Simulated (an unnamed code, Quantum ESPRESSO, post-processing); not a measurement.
# SrO(001): dielectric constant from slabs in a field, part 3 of 7

Wanted: electronic and ionic screening from finite-field slabs, the first being SrO(001), 5 layers.

Quantum ESPRESSO 7.5; plane-wave DFT, PBE, GBRV ultrasoft pseudopotentials; geometry by the unnamed code with PAW datasets.

So far. Step 3 (SCF with pw.x, 5 layers: no field): The run needed 18 iterations to bring the estimated error under 1e-10 Ry. Step 4 (Potential by pp.x, 5 layers): The vacuum is flat to 0.3 meV/Å, so its level is well defined. Inside the slab the curve depends on the local part of the pseudopotentials; only the vacuum level has a meaning of its own.

### Step 5. SCF with pw.x, 5 layers: field 0.1 V/Å

With the ions clamped, only the electrons screen the field of 0.1 V/Å.

n5.f1.in reads:

```
&control
  prefix = 'n5.f1'
  outdir = './out'
  pseudo_dir = './pseudo'
  calculation = 'scf'
  tprnfor = .true.
  tefield = .true.
  dipfield = .true.
/
&system
  ibrav = 0
  nat = 10
  ntyp = 2
  ecutwfc = 40
  ecutrho = 200
  occupations = 'fixed'
  edir = 3
  emaxpos = 0.97
  eopreg = 0.04
  eamp = 0.00194469
/
&electrons
  conv_thr = 1e-10
  mixing_beta = 0.5
  electron_maxstep = 120
/
ATOMIC_SPECIES
  Sr  87.6200  sr_pbe_v1.uspp.F.UPF
  O   15.9990  o_pbe_v1.2.uspp.F.UPF
CELL_PARAMETERS angstrom
  3.67695526220000 0.00000000000000 0.00000000000000
  0.00000000000000 3.67695526220000 0.00000000000000
  0.00000000000000 0.00000000000000 26.40000000000000
ATOMIC_POSITIONS crystal
  Sr  0.000000000000 0.000000000000 0.304703409101
  O   0.500000000000 0.500000000000 0.306844455462
  Sr  0.500000000000 0.500000000000 0.401541621985
  O   -0.000000000000 0.000000000000 0.400680111226
  Sr  -0.000000000000 -0.000000000000 0.499999998144
  O   0.500000000000 0.500000000000 0.500000000552
  Sr  0.500000000000 0.500000000000 0.598458381692
  O   0.000000000000 0.000000000000 0.599319885494
  Sr  -0.000000000000 0.000000000000 0.695296590385
  O   0.500000000000 0.500000000000 0.693155545960
K_POINTS automatic
  6 6 1 0 0 0
```

Launch:

```
> OMP_NUM_THREADS=1 mpirun -n 8 pw.x -nk 2 -in n5.f1.in > n5.f1.out
```

Log:

```text
[banner, memory and clock lines left out]
Program PWSCF v.7.5 starts
[citation notice left out]

[...]
bravais-lattice index     =            0
     lattice parameter (alat)  =       6.9484  a.u.
     unit-cell volume          =    2408.6695 (a.u.)^3
     number of atoms/cell      =           10
     number of atomic types    =            2
     number of electrons       =        80.00
     number of Kohn-Sham states=           40
     kinetic-energy cutoff     =      40.0000  Ry
     charge density cutoff     =     200.0000  Ry
     scf convergence threshold =      1.0E-10
     mixing beta               =       0.5000
     number of iterations used =            8  plain     mixing
     Exchange-correlation= SLA  PW   PBE  PBE
                           (   1   4   3   4   0   0   0)

[...]
PseudoPot. # 1 for Sr read from file:
     ./pseudo/sr_pbe_v1.uspp.F.UPF
     Pseudo is Ultrasoft + core correction, Zval = 10.0
     Generated by new atomic code, or converted to UPF format
     Using radial grid of  883 points,  6 beta functions with:
                l(1) =   0
                l(2) =   0
                l(3) =   1
                l(4) =   1
                l(5) =   2
                l(6) =   2
     Q(r) pseudized with  6 coefficients,  rinner =    1.400   1.400   1.400
                                                       1.400   1.400

     PseudoPot. # 2 for O  read from file:
     ./pseudo/o_pbe_v1.2.uspp.F.UPF
     Pseudo is Ultrasoft + core correction, Zval =  6.0
     Generated by new atomic code, or converted to UPF format
     Using radial grid of  737 points,  5 beta functions with:
                l(1) =   0
                l(2) =   0
                l(3) =   1
                l(4) =   1
                l(5) =   2
     Q(r) pseudized with  8 coefficients,  rinner =    0.900   0.900   0.900
                                                       0.900   0.900

     atomic species   valence    mass     pseudopotential
     Sr               10.00    87.62000     Sr( 1.00)
     O                 6.00    15.99900     O ( 1.00)

     No symmetry found

[...]
number of k points=    20
[...]
Dense  grid:   115121 G-vectors     FFT dimensions: (  32,  32, 225)

     Smooth grid:    82233 G-vectors     FFT dimensions: (  27,  27, 216)

     Check: negative core charge=   -0.000002

     Initial potential from superposition of free atoms

     starting charge      79.8317, renormalised to      80.0000

     negative rho (up, down):  3.110E-01 0.000E+00

     Adding external electric field

     Computed dipole along edir(3) :
        Dipole                0.0000 Ry au,          0.0000 Debye
        Dipole field          0.0000 Ry au,

        E field amplitude [Ha a.u.]:  1.9447E-03
        Potential amp.        0.1863 Ry
        Total length         47.8932 bohr

     Starting wfcs are   85 randomized atomic wfcs

     Self-consistent Calculation

     iteration #  1     ecut=    40.00 Ry     beta= 0.50
     Davidson diagonalization with overlap
     ethr =  1.00E-02,  avg # of iterations =  1.0

     negative rho (up, down):  3.146E-01 0.000E+00

     Adding external electric field

     Computed dipole along edir(3) :
        Dipole                0.1178 Ry au,          0.2993 Debye
        Dipole field          0.0006 Ry au,

        E field amplitude [Ha a.u.]:  1.9447E-03
        Potential amp.        0.1274 Ry
        Total length         47.8932 bohr

     total energy              =    -511.73164591 Ry
     estimated scf accuracy    <       4.45221720 Ry

     iteration #  2     ecut=    40.00 Ry     beta= 0.50
[...]
negative rho (up, down):  3.185E-01 0.000E+00

[...]
Dipole                0.2118 Ry au,          0.5384 Debye
[...]
E field amplitude [Ha a.u.]:  1.9447E-03
[...]
total energy              =    -512.78914152 Ry
     estimated scf accuracy    <       3.71003661 Ry

     iteration #  3     ecut=    40.00 Ry     beta= 0.50
[...]
negative rho (up, down):  3.218E-01 0.000E+00

[...]
Dipole                0.0797 Ry au,          0.2025 Debye
[...]
E field amplitude [Ha a.u.]:  1.9447E-03
[...]
total energy              =    -513.38477028 Ry
     estimated scf accuracy    <       0.08095809 Ry

     iteration #  4     ecut=    40.00 Ry     beta= 0.50
[...]
negative rho (up, down):  3.249E-01 0.000E+00

[...]
Dipole                0.1256 Ry au,          0.3192 Debye
[...]
E field amplitude [Ha a.u.]:  1.9447E-03
[...]
total energy              =    -513.43556705 Ry
     estimated scf accuracy    <       0.13491036 Ry

     iteration #  5     ecut=    40.00 Ry     beta= 0.50
[...]
negative rho (up, down):  3.246E-01 0.000E+00

[...]
Dipole                0.1510 Ry au,          0.3837 Debye
[...]
E field amplitude [Ha a.u.]:  1.9447E-03
[...]
total energy              =    -513.43740288 Ry
     estimated scf accuracy    <       0.02848376 Ry

     iteration #  6     ecut=    40.00 Ry     beta= 0.50
[...]
negative rho (up, down):  3.250E-01 0.000E+00

[...]
Dipole                0.1479 Ry au,          0.3760 Debye
[...]
E field amplitude [Ha a.u.]:  1.9447E-03
[...]
total energy              =    -513.43863568 Ry
     estimated scf accuracy    <       0.00629683 Ry

[...]
iteration # 15     ecut=    40.00 Ry     beta= 0.50
[...]
negative rho (up, down):  3.254E-01 0.000E+00

[...]
Dipole                0.1505 Ry au,          0.3826 Debye
[...]
E field amplitude [Ha a.u.]:  1.9447E-03
[...]
total energy              =    -513.43956230 Ry
     estimated scf accuracy    <          1.8E-09 Ry

     iteration # 16     ecut=    40.00 Ry     beta= 0.50
[...]
negative rho (up, down):  3.254E-01 0.000E+00

[...]
Dipole                0.1505 Ry au,          0.3826 Debye
[...]
E field amplitude [Ha a.u.]:  1.9447E-03
[...]
total energy              =    -513.43956230 Ry
     estimated scf accuracy    <          2.0E-10 Ry

     iteration # 17     ecut=    40.00 Ry     beta= 0.50
[...]
negative rho (up, down):  3.254E-01 0.000E+00

[...]
Dipole                0.1505 Ry au,          0.3826 Debye
[...]
E field amplitude [Ha a.u.]:  1.9447E-03
[...]
total energy              =    -513.43956230 Ry
     estimated scf accuracy    <          1.3E-10 Ry

     iteration # 18     ecut=    40.00 Ry     beta= 0.50
[...]
negative rho (up, down):  3.254E-01 0.000E+00

[...]
Dipole                0.1505 Ry au,          0.3826 Debye
[...]
E field amplitude [Ha a.u.]:  1.9447E-03
[...]
End of self-consistent calculation

          k = 0.0000 0.0000 0.0000 ( 10189 PWs)   bands (ev):

   -30.9738 -30.7343 -30.5975 -30.3853 -30.2501 -13.9174 -13.7840 -13.5822
   -13.4307 -12.9495 -12.8447 -12.8053 -12.8053 -12.5762 -12.5762 -12.5312
   -12.5312 -12.4806 -12.2876 -12.2876 -12.1499 -12.1499 -12.0590 -11.8114
   -11.5731   0.7544   0.8147   1.2453   1.4120   1.6763   1.6763   1.7313
     1.7313   1.7707   1.8250   1.8250   1.9252   1.9252   2.1692   2.1692

          k = 0.0000 0.1667 0.0000 ( 10232 PWs)   bands (ev):

   -30.9634 -30.7237 -30.5847 -30.3773 -30.2418 -14.0931 -14.0021 -13.8246
   -13.7180 -13.4660 -13.0645 -12.7806 -12.7678 -12.5692 -12.5474 -12.5039
   -12.4050 -12.2979 -12.2735 -12.1376 -12.0698 -11.8001 -11.7397 -11.5821
   -11.4174   0.6393   0.6936   1.1439   1.1905   1.3093   1.3465   1.4211
     1.4359   1.4826   1.5449   1.5802   1.6434   1.6686   1.8132   1.9145

[...]
highest occupied level (ev):     2.1692

!    total energy              =    -513.43956230 Ry
     estimated scf accuracy    <          8.7E-12 Ry

     The total energy is the sum of the following terms:
     one-electron contribution =   -3822.58697287 Ry
     hartree contribution      =    1936.42783714 Ry
     xc contribution           =    -128.46240079 Ry
     ewald contribution        =    1501.18244148 Ry
     electric field correction =      -0.00046727 Ry

     convergence has been achieved in  18 iterations

     negative rho (up, down):  3.254E-01 0.000E+00

     Forces acting on atoms (cartesian axes, Ry/au):

     atom    1 type  1   force =     0.00000000    0.00000001    0.00202976
     atom    2 type  2   force =    -0.00000000    0.00000000   -0.00230892
     atom    3 type  1   force =    -0.00000001    0.00000001    0.00239176
     atom    4 type  2   force =    -0.00000000    0.00000000   -0.00231839
     atom    5 type  1   force =    -0.00000002   -0.00000002    0.00248602
     atom    6 type  2   force =     0.00000000   -0.00000000   -0.00249009
     atom    7 type  1   force =     0.00000001   -0.00000001    0.00234263
     atom    8 type  2   force =    -0.00000000    0.00000000   -0.00239824
     atom    9 type  1   force =     0.00000001    0.00000001    0.00226927
     atom   10 type  2   force =    -0.00000000    0.00000000   -0.00200380

     Total force =     0.007303     Total SCF correction =     0.000003

[...]
```

Numbers from this step:

```
free energy                    : -6985.7011 eV
dipole along the normal        : 0.07966 e·Å
valence top, on the run's zero : 2.169 eV
```

### Step 6. Potential by pp.x, 5 layers

n5.f1.pot.in reads:

```
&inputpp
  prefix = 'n5.f1'
  outdir = './out'
  filplot = 'n5.f1.pot.dat'
  plot_num = 11
/
```

Launch:

```
> OMP_NUM_THREADS=1 mpirun -n 8 pp.x -in n5.f1.pot.in > n5.f1.pot.out
```

Numbers from this step:

```
slope of the potential above                                          : 0.1002 eV/Å
upper vacuum line continued to the top atoms, over the valence top    : 3.470 eV
slope of the potential below                                          : 0.09965 eV/Å
lower vacuum line continued to the bottom atoms, over the valence top : 3.504 eV
```

The slope in the vacuum is 0.100 eV/Å for an applied 0.10 V/Å, as it should be.

Each curve counts from the valence top of its own run.

The potential energy (potential at 0.0 V/Å) oscillates, so the rows of the table below give means over windows of 2.58 Å about each position, cut where the curve ends. Its maxima inside the range that stand out by 2 % of the span (Å: eV): 9.3: 1.99, 11.9: 1.86, 14.5: 1.86, 17.1: 1.99. Its minima: 8.1: -19.1, 10.6: -19.1, 13.3: -19.1, 15.8: -19.1, 18.3: -19.1.

The runs together. The potential energy by z; means over each step:

| z (Å) | potential at 0.0 V/Å (eV) | potential at 0.1 V/Å (eV) |
| --- | --- | --- |
| 1.29 | 3.60 | 2.85 |
| 3.87 | 3.60 | 3.08 |
| 6.45 | 1.34 | 1.04 |
| 9.03 | -5.98 | -6.20 |
| 11.61 | -5.69 | -5.85 |
| 14.19 | -5.72 | -5.82 |
| 16.77 | -5.98 | -6.01 |
| 19.35 | -3.43 | -3.40 |
| 21.93 | 3.59 | 3.81 |
| 24.51 | 3.60 | 4.07 |

### Step 7. Clamped-ion dielectric constant from the field inside the slab, 5 layers

Numbers from this step:

```
change of slope in the vacuum : 0.09991 eV/Å
polarisability a cell         : 11.48 Å³
sheet polarisability 4πα/A    : 10.67 Å
change of slope inside        : 0.02631 eV/Å
dielectric constant           : 3.798
```

Running mean over one layer period, set to zero at the slab's centre. Change of the potential energy, second field less first against z:

z (Å), change of the potential energy, second field less first (eV) and a bar from the least value:
```
      0.0     -0.156 ############
      0.5     -0.408 #####
      1.0     -0.590 #
      1.5     -0.631 
      2.0     -0.583 #
      2.5     -0.533 ##
      3.0     -0.483 ####
      3.5     -0.433 #####
      4.0     -0.384 ######
      4.5     -0.335 #######
      5.0     -0.288 ########
      5.5     -0.244 #########
      6.0     -0.205 ##########
      6.5     -0.174 ###########
      7.0     -0.150 ############
      7.5     -0.134 ############
      8.0     -0.122 ############
      8.5     -0.112 #############
      9.0     -0.102 #############
      9.5     -0.091 #############
     10.0     -0.080 ##############
     10.5     -0.069 ##############
     11.0     -0.056 ##############
     11.5     -0.043 ##############
     12.0     -0.030 ###############
     12.5     -0.017 ###############
     13.0     -0.004 ###############
     13.5      0.009 ################
     14.0      0.023 ################
     14.5      0.036 ################
     15.0      0.049 #################
     15.5      0.062 #################
     16.0      0.074 #################
     16.5      0.086 ##################
     17.0      0.097 ##################
     17.5      0.107 ##################
     18.0      0.118 ##################
     18.5      0.128 ###################
     19.0      0.141 ###################
     19.5      0.159 ###################
     20.0      0.185 ####################
     20.5      0.219 #####################
     21.0      0.260 ######################
     21.5      0.305 #######################
     22.0      0.353 ########################
     22.5      0.402 #########################
     23.0      0.452 ###########################
     23.5      0.501 ############################
     24.0      0.551 #############################
     24.5      0.590 ##############################
     25.0      0.514 ############################
     25.5      0.299 #######################
     26.0      0.047 #################
```

ε = 0.0999 / 0.0263 = 3.80.

(Part 3 of 7 ends here.)

[Logs are printed without paths, hosts, clocks, repeated set-up lines and the standing remarks that a program may print on its own settings, such as how far it seeks lower states.]

[Hosts, paths, dates, database ids (printed as entryN), source tags and the programs' standing remarks are cut or masked in the printed files.]

[Maps of the electrostatic potential energy from the unnamed code leave out the sawtooth potential of an applied field or a dipole correction, so their vacuum need not be flat; planar profiles and work functions include it.]
